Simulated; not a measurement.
# The perfect armchair GaN nanoribbon (N = 10, H edges)

Aim: is the armchair GaN nanoribbon (N = 10, H edges) a metal or a semiconductor?

Method: DFT PBE, plane waves, PAW; relaxation of a wire's period, in the first sound run; inputs show where later runs differ.

### Step 1. The starting structure

The cell holds 24 atoms: 10 Ga, 10 N and 4 H. Cell: a = 24.069 Å, b = 7.000 Å, c = 5.550 Å, α = 90.0°, β = 90.0°, γ = 90.0°. Vacuum lies along a and b. The structure's axis is c.

Structure file:

```xyz
24
Lattice="24.0690 0.0000 0.0000 0.0000 7.0000 0.0000 0.0000 0.0000 5.5500" Properties=species:S:1:pos:R:3
Ga    4.8250    3.5000    0.0000
Ga    8.0293    3.5000    0.0000
Ga   11.2336    3.5000    0.0000
Ga   14.4379    3.5000    0.0000
Ga   17.6422    3.5000    0.0000
N     4.8250    3.5000    1.8500
N     8.0293    3.5000    1.8500
N    11.2336    3.5000    1.8500
N    14.4379    3.5000    1.8500
N    17.6422    3.5000    1.8500
H    20.5694    3.5000    2.0100
H     3.9417    3.5000    2.3600
Ga    6.4272    3.5000    2.7750
Ga    9.6315    3.5000    2.7750
Ga   12.8358    3.5000    2.7750
Ga   16.0400    3.5000    2.7750
Ga   19.2443    3.5000    2.7750
N     6.4272    3.5000    4.6250
N     9.6315    3.5000    4.6250
N    12.8358    3.5000    4.6250
N    16.0400    3.5000    4.6250
N    19.2443    3.5000    4.6250
H     3.5000    3.5000    4.7850
H    20.1277    3.5000    5.1350
```

### Step 2. The relaxed wire

Band widths follow the bond lengths, so the wire is relaxed first. The atoms and the third cell vector are free; the box across stays fixed as vacuum. A Fermi-Dirac smearing is set since the result may be a metal. The pressure printed is a third of the stress's trace over the whole box, vacuum included; only the stress along the axis is relaxed.

Input file input.yaml:

```yaml
crystal:
  lattice:
    - [24.069, 0.0, 0.0]
    - [0.0, 7.0, 0.0]
    - [0.0, 0.0, 5.55]
  atoms:
    - { symbol: Ga, position: [0.200466113, 0.5, 0.0] }
    - { symbol: Ga, position: [0.333595615, 0.5, 0.0] }
    - { symbol: Ga, position: [0.466725118, 0.5, 0.0] }
    - { symbol: Ga, position: [0.59985462, 0.5, 0.0] }
    - { symbol: Ga, position: [0.732984122, 0.5, 0.0] }
    - { symbol: "N", position: [0.200466113, 0.5, 0.333333333] }
    - { symbol: "N", position: [0.333595615, 0.5, 0.333333333] }
    - { symbol: "N", position: [0.466725118, 0.5, 0.333333333] }
    - { symbol: "N", position: [0.59985462, 0.5, 0.333333333] }
    - { symbol: "N", position: [0.732984122, 0.5, 0.333333333] }
    - { symbol: H, position: [0.854599722, 0.5, 0.362162162] }
    - { symbol: H, position: [0.163765547, 0.5, 0.425225225] }
    - { symbol: Ga, position: [0.267030864, 0.5, 0.5] }
    - { symbol: Ga, position: [0.400160366, 0.5, 0.5] }
    - { symbol: Ga, position: [0.533289869, 0.5, 0.5] }
    - { symbol: Ga, position: [0.666419371, 0.5, 0.5] }
    - { symbol: Ga, position: [0.799548874, 0.5, 0.5] }
    - { symbol: "N", position: [0.267030864, 0.5, 0.833333333] }
    - { symbol: "N", position: [0.400160366, 0.5, 0.833333333] }
    - { symbol: "N", position: [0.533289869, 0.5, 0.833333333] }
    - { symbol: "N", position: [0.666419371, 0.5, 0.833333333] }
    - { symbol: "N", position: [0.799548874, 0.5, 0.833333333] }
    - { symbol: H, position: [0.145415264, 0.5, 0.862162162] }
    - { symbol: H, position: [0.836249439, 0.5, 0.925225225] }
kpoints:
  mp_grid: { grid: [1, 1, 15] }
scf:
  occupations: { method: fermi_dirac, width: 0.05 }
hamiltonian:
  xc: pbe
relax:
  cell: { fix: [a, b, alpha, beta, gamma] }
  max_steps: 45
  f_tol: 0.03
```

Run with:

```
$ dft run input.yaml --threads 4 --pin off --max-ram 16384MiB --backend cpu --events-out ev --progress --plain --runs-dir out
```

Numbers of over 12 decimals in the logs are rounded to 6 here.

Output:

```text
Engine: dft, aarch64-unknown-linux-gnu
Pseudopotentials: kind: paw
Pseudopotential: Ga, paw, valence charge 13, recommended cutoff 420 eV (normal), Ga.paw
Pseudopotential: N, paw, valence charge 5, recommended cutoff 420 eV (normal), N.paw
Pseudopotential: H, paw, valence charge 1, recommended cutoff 420 eV (normal), H.paw
Functional definition: PBE
  parameter kappa = 0.804
  parameter beta = 0.066725
  exchange = pbe_x(kappa = kappa, mu = beta*pi^2/3)
  correlation = pbe_c(beta = beta)
Crystal: 24 atoms, lattice volume = 935.081 Å³
Basis set: ecut = 420 eV, 18237 PW (Γ), exchange–correlation on 324×96×80 points (8 copies of the dense FFT grid, shifted against one another)
Bands: 116, of which v1, the nominal top of the filled ones, is band 92 counted from 1 (91 counted from 0)
Symmetry: 4 space group operations
Space group: Pmc21 (ITA 26), of the structure as read, at distance tolerance 9.8e-5 Å
k-points: 8 of 15 (time reversal used)
Non-local potential: Ga, projectors of the file, l = 0: 2, l = 1: 2, l = 2: 3, l = 3: 1
Non-local potential: N, projectors of the file, l = 0: 2, l = 1: 2, l = 2: 1
Non-local potential: H, projectors of the file, l = 0: 2, l = 1: 1
PAW form: soft (Blöchl's): semilocal exchange-correlation on the pseudo side does not see the compensation charge
PAW one-centre angular grid: Ga, 590 points (default); XC on 64 Gauss nodes
PAW one-centre angular grid: N, 110 points (default); XC on 64 Gauss nodes
PAW one-centre angular grid: H, 110 points (default); XC on 64 Gauss nodes
Initial density: superposition of atomic densities (neutral atoms: chi_scale 0, normalization atom), corrected by the library's trained network
Initial wavefunctions: pseudopotential atomic-orbital guess
Functional: x = pbe(κ = 0.804, μ = 0.219515), c = pbe(β = 0.066725)
SCF iter   1: F=—  HF=-41735.181001 eV  |F-HF|=—  |Δ(HF+E_count)|=         —  Δρ=2.27e-3  dr2=3.57e-2  ethr=1.77e-3  ⟨swp⟩=6.0  Hψ=3981  notcnv=0  defer=9
preconditioner: auto → Resta (q_TF=auto, 2.081 Å⁻¹)  ε∞=2.2  [insulator: Δε(μ)=2.321 eV  Ē_g=14.849 eV  σ=0.050 eV  W_gap=1.00  n_scr=132 (ndim 8)  ℏωp=16.5 eV  f_vac=0.606  D(μ)=0.00/eV (n_scr^D=0)  ε∞_Penn≈2.2  vacuum switching on, ρ_ref=1.6e-2 e/Å³]
SCF iter   2: F=—  HF=-41735.197804 eV  |F-HF|=—  |Δ(HF+E_count)|=   1.68e-2  Δρ=9.61e-4  dr2=6.90e-3  ethr=1.94e-5  ⟨swp⟩=2.0  Hψ=1744  notcnv=0  defer=136
SCF iter   3: F=—  HF=-41735.204565 eV  |F-HF|=—  |Δ(HF+E_count)|=   6.76e-3  Δρ=5.13e-4  dr2=1.87e-3  ethr=3.75e-6  ⟨swp⟩=2.0  Hψ=1116  notcnv=0  defer=136
SCF iter   4: F=—  HF=-41735.205394 eV  |F-HF|=—  |Δ(HF+E_count)|=   8.29e-4  Δρ=1.24e-4  dr2=1.68e-4  ethr=1.02e-6  ⟨swp⟩=2.5  Hψ=1588  notcnv=0  defer=136
SCF iter   5: F=—  HF=-41735.205383 eV  |F-HF|=—  |Δ(HF+E_count)|=   1.08e-5  Δρ=5.94e-5  dr2=3.45e-5  ethr=9.14e-8  ⟨swp⟩=2.0  Hψ=1518  notcnv=0  defer=136
SCF iter   6: F=—  HF=-41735.205363 eV  |F-HF|=—  |Δ(HF+E_count)|=   2.04e-5  Δρ=1.97e-5  dr2=3.73e-6  ethr=1.88e-8  ⟨swp⟩=2.0  Hψ=1249  notcnv=0  defer=136
SCF iter   7: F=—  HF=-41735.205368 eV  |F-HF|=—  |Δ(HF+E_count)|=   5.12e-6  Δρ=6.24e-6  dr2=3.01e-7  ethr=2.02e-9  ⟨swp⟩=2.0  Hψ=1544  notcnv=0  defer=136
SCF iter   8: F=-41735.205368 eV  HF=-41735.205368 eV  |F-HF|=3.59e-8  |Δ(HF+E_count)|=   3.06e-7  Δρ=2.05e-6  dr2=3.40e-8  ethr=5.43e-11  ⟨swp⟩=5.0  Hψ=3209  notcnv=0
SCF 1 converged in 8 iterations: F = -41735.205368 eV  dr2 = 3.40e-8
  greatest PAW one-centre occupation: 0.996 electrons in one spin orbital (limit 2), on the Ga atom at site 0 (counted from 0), in its partial waves of l = 2
relax step   1: F+E_penalty+E_count = -41735.20536810 eV  Δ(F+E_penalty+E_count) = +0.000e0 eV  max|allowed force component| = 5.321e-1 eV/Å  Δτ_max = 0.0000 Å  P = +0.260 GPa  Ω = 935.081 Å³  fix = [a, b, alpha, beta, gamma]  reactions: a +0.263, b +0.241 GPa  (8 SCF iters, dr2 threshold 1.00e-7 eV, accepted)
Crystal: 24 atoms, lattice volume = 936.688 Å³
Basis set: ecut = 420 eV, 18261 PW (Γ), exchange–correlation on 324×96×80 points (8 copies of the dense FFT grid, shifted against one another)
Initial density: handed on by an earlier stage of this run
Initial wavefunctions: those handed on with the density
iter 1 solved again at ethr=4.85e-5 eV; its pass at ethr=3.10e-3 eV (dr2=8.92e-2 eV) is discarded
SCF iter   1: F=—  HF=-41735.315596 eV  |F-HF|=—  |Δ(HF+E_count)|=         —  Δρ=3.58e-3  dr2=8.76e-2  ethr=4.85e-5  ⟨swp⟩=3.2  Hψ=3689  notcnv=0
preconditioner: auto → Resta (q_TF=auto, 2.080 Å⁻¹)  ε∞=2.2  [insulator: Δε(μ)=2.378 eV  Ē_g=14.823 eV  σ=0.050 eV  W_gap=1.00  n_scr=132 (ndim 8)  ℏωp=16.5 eV  f_vac=0.607  D(μ)=0.00/eV (n_scr^D=0)  ε∞_Penn≈2.2  vacuum switching on, ρ_ref=1.6e-2 e/Å³]
SCF iter   2: F=—  HF=-41735.293693 eV  |F-HF|=—  |Δ(HF+E_count)|=   2.19e-2  Δρ=1.72e-3  dr2=1.49e-2  ethr=4.76e-5  ⟨swp⟩=2.4  Hψ=1370  notcnv=0
SCF iter   3: F=—  HF=-41735.292092 eV  |F-HF|=—  |Δ(HF+E_count)|=   1.60e-3  Δρ=7.67e-4  dr2=5.63e-3  ethr=8.09e-6  ⟨swp⟩=2.0  Hψ=1659  notcnv=0
SCF iter   4: F=—  HF=-41735.291043 eV  |F-HF|=—  |Δ(HF+E_count)|=   1.05e-3  Δρ=2.00e-4  dr2=2.50e-4  ethr=3.06e-6  ⟨swp⟩=2.0  Hψ=1660  notcnv=0
SCF iter   5: F=—  HF=-41735.290972 eV  |F-HF|=—  |Δ(HF+E_count)|=   7.03e-5  Δρ=6.45e-5  dr2=3.31e-5  ethr=1.36e-7  ⟨swp⟩=2.0  Hψ=1424  notcnv=0
SCF iter   6: F=—  HF=-41735.290975 eV  |F-HF|=—  |Δ(HF+E_count)|=   2.42e-6  Δρ=2.35e-5  dr2=4.85e-6  ethr=1.80e-8  ⟨swp⟩=2.0  Hψ=1656  notcnv=0
SCF iter   7: F=-41735.290976 eV  HF=-41735.290975 eV  |F-HF|=2.19e-7  |Δ(HF+E_count)|=   6.59e-7  Δρ=7.69e-6  dr2=4.22e-7  ethr=1.30e-9  ⟨swp⟩=5.0  Hψ=2768  notcnv=0
SCF 2 converged in 7 iterations: F = -41735.290976 eV  dr2 = 4.22e-7
relax step   2: F+E_penalty+E_count = -41735.29097568 eV  Δ(F+E_penalty+E_count) = -8.561e-2 eV  max|allowed force component| = 2.403e-1 eV/Å  Δτ_max = 0.0592 Å  P = +0.133 GPa  Ω = 936.688 Å³  energy of the carried Pulay correction = -1.253e-3 eV  fix = [a, b, alpha, beta, gamma]  reactions: a +0.099, b +0.240 GPa  (7 SCF iters, dr2 threshold 2.40e-6 eV, accepted)
Crystal: 24 atoms, lattice volume = 937.986 Å³
Basis set: ecut = 420 eV, 18281 PW (Γ), exchange–correlation on 324×96×80 points (8 copies of the dense FFT grid, shifted against one another)
iter 1 solved again at ethr=9.04e-6 eV; its pass at ethr=3.10e-3 eV (dr2=1.66e-2 eV) is discarded
SCF iter   1: F=—  HF=-41735.304077 eV  |F-HF|=—  |Δ(HF+E_count)|=         —  Δρ=1.41e-3  dr2=1.44e-2  ethr=9.04e-6  ⟨swp⟩=2.2  Hψ=3505  notcnv=0
[...]
SCF iter   6: F=-41735.300019 eV  HF=-41735.300020 eV  |F-HF|=3.80e-7  |Δ(HF+E_count)|=   1.21e-7  Δρ=1.04e-5  dr2=1.07e-6  ethr=1.30e-9  ⟨swp⟩=5.0  Hψ=3295  notcnv=0
SCF 3 converged in 6 iterations: F = -41735.300019 eV  dr2 = 1.07e-6
  greatest PAW one-centre occupation: 0.996 electrons in one spin orbital (limit 2), on the Ga atom at site 16 (counted from 0), in its partial waves of l = 2
relax step   3: F+E_penalty+E_count = -41735.30001917 eV  Δ(F+E_penalty+E_count) = -9.043e-3 eV  max|allowed force component| = 5.049e-2 eV/Å  Δτ_max = 0.0223 Å  P = +0.080 GPa  Ω = 937.986 Å³  energy of the carried Pulay correction = -2.263e-3 eV  fix = [a, b, alpha, beta, gamma]  reactions: a +0.021, b +0.239 GPa  (6 SCF iters, dr2 threshold 2.40e-6 eV, accepted)
[...]
relax step   4: F+E_penalty+E_count = -41735.30025829 eV  Δ(F+E_penalty+E_count) = -2.391e-4 eV  max|allowed force component| = 1.537e-2 eV/Å  Δτ_max = 0.0046 Å  P = +0.079 GPa  Ω = 938.118 Å³  energy of the carried Pulay correction = -2.366e-3 eV  fix = [a, b, alpha, beta, gamma]  reactions: a -0.000, b +0.238 GPa  (5 SCF iters, dr2 threshold 1.59e-7 eV, accepted)
Initial wavefunctions: pseudopotential atomic-orbital guess (no wavefunctions were taken with the density)
iter 1 solved again at ethr=6.75e-8 eV; its pass at ethr=3.10e-3 eV (dr2=1.24e-4 eV) is discarded
SCF iter   1: F=—  HF=-41735.296896 eV  |F-HF|=—  |Δ(HF+E_count)|=         —  Δρ=7.64e-5  dr2=1.53e-6  ethr=6.75e-8  ⟨swp⟩=4.1  Hψ=7044  notcnv=0
preconditioner: auto → Resta (q_TF=auto, 2.080 Å⁻¹)  ε∞=2.2  [insulator: Δε(μ)=2.384 eV  Ē_g=14.811 eV  σ=0.050 eV  W_gap=1.00  n_scr=132 (ndim 8)  ℏωp=16.4 eV  f_vac=0.607  D(μ)=0.00/eV (n_scr^D=0)  ε∞_Penn≈2.2  vacuum switching on, ρ_ref=1.6e-2 e/Å³]
SCF iter   2: F=—  HF=-41735.300637 eV  |F-HF|=—  |Δ(HF+E_count)|=   3.74e-3  Δρ=3.83e-5  dr2=4.03e-7  ethr=8.32e-10  ⟨swp⟩=3.0  Hψ=1894  notcnv=0
SCF iter   3: F=—  HF=-41735.302270 eV  |F-HF|=—  |Δ(HF+E_count)|=   1.63e-3  Δρ=1.21e-5  dr2=1.31e-7  ethr=2.19e-10  ⟨swp⟩=3.0  Hψ=1843  notcnv=0
SCF iter   4: F=—  HF=-41735.302508 eV  |F-HF|=—  |Δ(HF+E_count)|=   2.37e-4  Δρ=1.32e-6  dr2=1.38e-8  ethr=7.10e-11  ⟨swp⟩=3.1  Hψ=1776  notcnv=0
SCF iter   5: F=—  HF=-41735.302510 eV  |F-HF|=—  |Δ(HF+E_count)|=   2.40e-6  Δρ=5.31e-7  dr2=3.41e-9  ethr=7.50e-12  ⟨swp⟩=2.8  Hψ=1721  notcnv=0
SCF iter   6: F=—  HF=-41735.302510 eV  |F-HF|=—  |Δ(HF+E_count)|=   3.71e-7  Δρ=1.75e-7  dr2=2.97e-10  ethr=1.86e-12  ⟨swp⟩=2.0  Hψ=1514  notcnv=0
SCF iter   7: F=-41735.302510 eV  HF=-41735.302510 eV  |F-HF|=3.61e-9  |Δ(HF+E_count)|=   6.70e-8  Δρ=7.43e-8  dr2=5.75e-11  ethr=1.00e-12  ⟨swp⟩=5.0  Hψ=2973  notcnv=0
SCF 5 converged in 7 iterations: F = -41735.302510 eV  dr2 = 5.75e-11
relax step   5: F+E_penalty+E_count = -41735.30251041 eV  Δ(F+E_penalty+E_count) = -2.252e-3 eV  max|allowed force component| = 1.558e-2 eV/Å  Δτ_max = 0.0000 Å  P = +0.082 GPa  Ω = 938.118 Å³  fix = [a, b, alpha, beta, gamma]  reactions: a -0.005, b +0.252 GPa  stress off target by 8.44e-4 GPa on what of the cell is left free  SCF on the basis re-selected at this cell (its energy is not comparable with the rows above)  (7 SCF iters)
basis re-selected at this cell: Δ(F+E_penalty+E_count) = -2.252e-3 eV, ΔP = +0.003 GPa vs the last step (what re-selecting the basis moved, of the pressure what is left beyond the Pulay correction that the steps carried, after the strain that the cell walked since its last selection, with what the two solves' SCF thresholds leave and, on support functions, any second-order correction that the steps lacked; it is no m [...]
SCF converged after 7 iterations
Free energy (F): -41735.302510 eV
Harris-Foulkes:  -41735.302510 eV  (|F-HF|=3.61e-9)
Internal energy: -41735.302510 eV  (E = F + TS)
E sigma→0 (E₀):  -41735.302510 eV
Fermi energy:    -0.459470 eV
--- Per-component energies (eV) ---
  E_band       = -2070.722210
  E_kinetic    = 2501.326035
  E_local      = -73561.863513  (includes V_loc(G=0)·N_el)
  E_nonlocal   = 4731.682050
  E_hartree    = 34982.551234
  E_xc         = -1312.521598
  E_vxc        = -1369.800214  (∫ρ·V_xc dr)
  E_paw        = -21182.922089  (= ΣΔE_a)
  E_vpaw       = -4337.163204  (= ΣTr[D̂ρ^β])
  E_aug_tail   = -0.005426  (compensation charges beyond the density's cutoff)
  E_ewald      = 12106.450796
  E_smearing   = -0.000000  (= −TS)
  E_closure    = 0.000000  (closes the sum)
  Σ components = -41735.302510   (vs F -41735.302510, Δ=0.00e0)
--- Forces (eV/Å), atoms counted from 1 ---
  atom   1  Ga    -0.00633188     0.00000000    -0.00072941
  atom   2  Ga    -0.00347767     0.00000000     0.00105746
  atom   3  Ga    -0.00344780     0.00000000    -0.00022096
  atom   4  Ga    -0.00193780     0.00000000    -0.00118849
  atom   5  Ga     0.00120109     0.00000000    -0.00465183
  atom   6  N     -0.00041727     0.00000000     0.01558372
  atom   7  N      0.00157433     0.00000000     0.00044541
  atom   8  N      0.00115607     0.00000000     0.00016292
  atom   9  N      0.00037324     0.00000000    -0.00017881
  atom  10  N     -0.00143838     0.00000000     0.00154832
  atom  11  H     -0.00121896     0.00000000     0.00010870
  atom  12  H      0.00661823     0.00000000    -0.01193891
  atom  13  Ga    -0.00120109     0.00000000    -0.00465183
  atom  14  Ga     0.00193780     0.00000000    -0.00118849
  atom  15  Ga     0.00344780     0.00000000    -0.00022096
  atom  16  Ga     0.00347767     0.00000000     0.00105746
  atom  17  Ga     0.00633188     0.00000000    -0.00072941
  atom  18  N      0.00143838     0.00000000     0.00154832
  atom  19  N     -0.00037324     0.00000000    -0.00017881
  atom  20  N     -0.00115607     0.00000000     0.00016292
  atom  21  N     -0.00157433     0.00000000     0.00044541
  atom  22  N      0.00041727     0.00000000     0.01558372
  atom  23  H      0.00121896     0.00000000     0.00010870
  atom  24  H     -0.00661823     0.00000000    -0.01193891
  max |Σ_I F_I| component: 3.75e-6 eV/Å
--- Stress (GPa, compression-positive) ---
       -0.004767       0.000000       0.000000
        0.000000       0.252039       0.000000
        0.000000       0.000000      -0.000844
  P = ⅓ Tr σ = 0.0821 GPa (0.821 kbar)
--- Relaxed structure (4 steps of the walk, 4 accepted, 1 SCFs on fresh bases) ---
  F+E_penalty+E_count = -41735.30251041 eV   max|allowed force component| = 1.558e-2 eV/Å   (the final SCF, on the basis selected at the relaxed cell)
  cell:  # Å, volume = 938.1181 Å³
    - [24.069, 0.0, 0.0]
    - [0.0, 7.0, 0.0]
    - [0.0, 0.0, 5.568028]
  atoms:
    - { symbol: Ga, position: [0.198718, 0.5, -0.00416107] }
    - { symbol: Ga, position: [0.333066, 0.5, 0.00311663] }
    - { symbol: Ga, position: [0.466521, 0.5, 0.0028703] }
    - { symbol: Ga, position: [0.599869, 0.5, 0.00290346] }
    - { symbol: Ga, position: [0.732924, 0.5, 0.00384157] }
    - { symbol: N, position: [0.202752, 0.5, 0.324487] }
    - { symbol: N, position: [0.333501, 0.5, 0.336081] }
    - { symbol: N, position: [0.466788, 0.5, 0.336036] }
    - { symbol: N, position: [0.600214, 0.5, 0.336149] }
    - { symbol: N, position: [0.733810, 0.5, 0.336453] }
    - { symbol: H, position: [0.857615, 0.5, 0.358712] }
    - { symbol: H, position: [0.166315, 0.5, 0.417565] }
    - { symbol: Ga, position: [0.267076, 0.5, 0.503842] }
    - { symbol: Ga, position: [0.400131, 0.5, 0.502903] }
    - { symbol: Ga, position: [0.533479, 0.5, 0.502870] }
    - { symbol: Ga, position: [0.666934, 0.5, 0.503117] }
    - { symbol: Ga, position: [0.801282, 0.5, 0.495839] }
    - { symbol: N, position: [0.266190, 0.5, 0.836453] }
    - { symbol: N, position: [0.399786, 0.5, 0.836149] }
    - { symbol: N, position: [0.533212, 0.5, 0.836036] }
    - { symbol: N, position: [0.666499, 0.5, 0.836081] }
    - { symbol: N, position: [0.797248, 0.5, 0.824487] }
    - { symbol: H, position: [0.142385, 0.5, 0.858712] }
    - { symbol: H, position: [0.833685, 0.5, 0.917565] }
```

Run time: 2.2 min. Hardware: 4 threads of Arm Neoverse V1, shared host; peak memory 2.4 GiB; 8.2 min of CPU time.

Relaxation path:

```
step  energy less that of the first step (eV)  largest force component (eV/Å)  pressure (GPa)  volume (Å³)
   1                                   0.0000                          0.5321            0.26       935.08
   2                                  -0.0856                          0.2403            0.13       936.69
   3                                  -0.0947                          0.0505            0.08       937.99
   4                                  -0.0949                          0.0154            0.08       938.12
  5*                                  -0.0971                          0.0156            0.08       938.12
```

Relaxation steps marked * repeat the geometry before them on a plane-wave basis chosen anew for their cell, so energy and pressure can jump there.

The run keeps the 4 symmetry operations that it works with, so distortions that break them were not tested.

```
cell as run  before  after  change
      c (Å)   5.550  5.568  +0.3 %
```

The atoms that moved most (Å, along periodic axes as changes of fractional coordinates times the final cell, across vacuum about the mean position):

```
atom      dx     dy      dz  length
 H11   0.073  0.000  -0.019   0.075
 H23  -0.073  0.000  -0.019   0.075
 H12   0.062  0.000  -0.043   0.075
 H24  -0.062  0.000  -0.043   0.075
 N22  -0.055  0.000  -0.049   0.074
  N6   0.055  0.000  -0.049   0.074
 Ga1  -0.042  0.000  -0.023   0.048
Ga17   0.042  0.000  -0.023   0.048
```

The relaxed structure:

```xyz
24
Lattice="24.0690 0.0000 0.0000 0.0000 7.0000 0.0000 0.0000 0.0000 5.5680" Properties=species:S:1:pos:R:3
Ga    4.7829    3.5000   -0.0232
Ga    8.0166    3.5000    0.0174
Ga   11.2287    3.5000    0.0160
Ga   14.4383    3.5000    0.0162
Ga   17.6407    3.5000    0.0214
N     4.8800    3.5000    1.8068
N     8.0270    3.5000    1.8713
N    11.2351    3.5000    1.8711
N    14.4465    3.5000    1.8717
N    17.6621    3.5000    1.8734
H    20.6419    3.5000    1.9973
H     4.0030    3.5000    2.3250
Ga    6.4283    3.5000    2.8054
Ga    9.6307    3.5000    2.8002
Ga   12.8403    3.5000    2.8000
Ga   16.0524    3.5000    2.8014
Ga   19.2861    3.5000    2.7608
N     6.4069    3.5000    4.6574
N     9.6225    3.5000    4.6557
N    12.8339    3.5000    4.6551
N    16.0420    3.5000    4.6553
N    19.1890    3.5000    4.5908
H     3.4271    3.5000    4.7813
H    20.0660    3.5000    5.1090
```

This step gave:

```yaml
cell_length_along_the_wire: 5.568 Å
```

The cell's length comes to 5.568 Å with spin left out.

(Part 1 of 3 ends here.)

[Logs are printed without paths, hosts, clocks, repeated set-up lines and the standing remarks that a program may print on its own settings, such as how far it seeks lower states.]

[Hosts, paths, dates, database ids (printed as entryN), source tags and the programs' standing remarks are cut or masked in the printed files.]
